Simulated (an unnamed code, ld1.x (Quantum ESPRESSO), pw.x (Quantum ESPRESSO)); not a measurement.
# From atom to crystal: TM potential for W (Z = 74)

- Element: W (Z = 74)
- Generator: ld1.x (Quantum ESPRESSO) 7.5
- Type: norm-conserving Troullier–Martins (Kleinman–Bylander form)
- Functional: PBEsol
- Relativity: scalar-relativistic
- Frozen core: [Xe] 4f14
- Valence charge: 6
- Reference configuration: 5d4 6s2 6p0
- Partial waves: 6s (bound): rc 2.80 bohr; 5d (bound): rc 2.05 bohr; 5f channel at 0.15 Ry: rc 3.20 bohr; 6p (bound, empty): rc 3.00 bohr
- Local potential: the p channel
- Core correction: none

Crystal test: fcc W in pw.x 7.5, no spin, 14³ k-points, Fermi–Dirac smearing 0.01 Ry, cutoffs 45/180 Ry. The reference is all-electron LAPW (unnamed code) with the same functional, mesh and smearing; V0 and B0 come from Birch–Murnaghan fits to the pressures at five volumes. Errors are pseudo minus all-electron; Δ is the rms difference of the E(V) curves that follow from these fits, minima aligned, over ±6 % about the mean V0. Mesh and smearing are coarse, so the numbers serve the comparison and aren't converged zero-temperature values; the lattice is a test structure that the element need not adopt.

All-electron: a0 = 4.000 Å (V0 = 16.00 Å³/atom), B0 = 298.8 GPa.

Task: How far does the potential miss the all-electron equation of state?

Result: mean pressure error (GPa): +18.42. The pressure does not cross zero within the volumes sampled, so no fit is given. The largest radius (3.20 bohr) exceeds half the bond length (2.67 bohr), so the spheres overlap, which is one possible source of error among others. This is a poor potential for the solid.

```
V (Å³/atom)  P all-electron (GPa)  P pseudo (GPa)
     15.195                 17.15           38.39
     15.595                  8.12           27.82
     15.995                  0.14           18.45
     16.395                 -6.90           10.13
     16.795                -13.11            2.75
```

Task: At the middle volume, how do free energy and pressure move when the wave cutoff is lowered (ecutrho kept at four times it)?

Result:

```tsv
cutoff (Ry)	shift of F (meV/atom)	shift of P (GPa)
20	+1747.0	-61.84
27	+175.0	-10.54
36	+4.4	-0.58
```

The run at the middle volume (104 k-points, 7 iterations) took about 7.2 s on one core of a shared host (Neoverse-V1, 64 threads, 495 GiB, load 33).
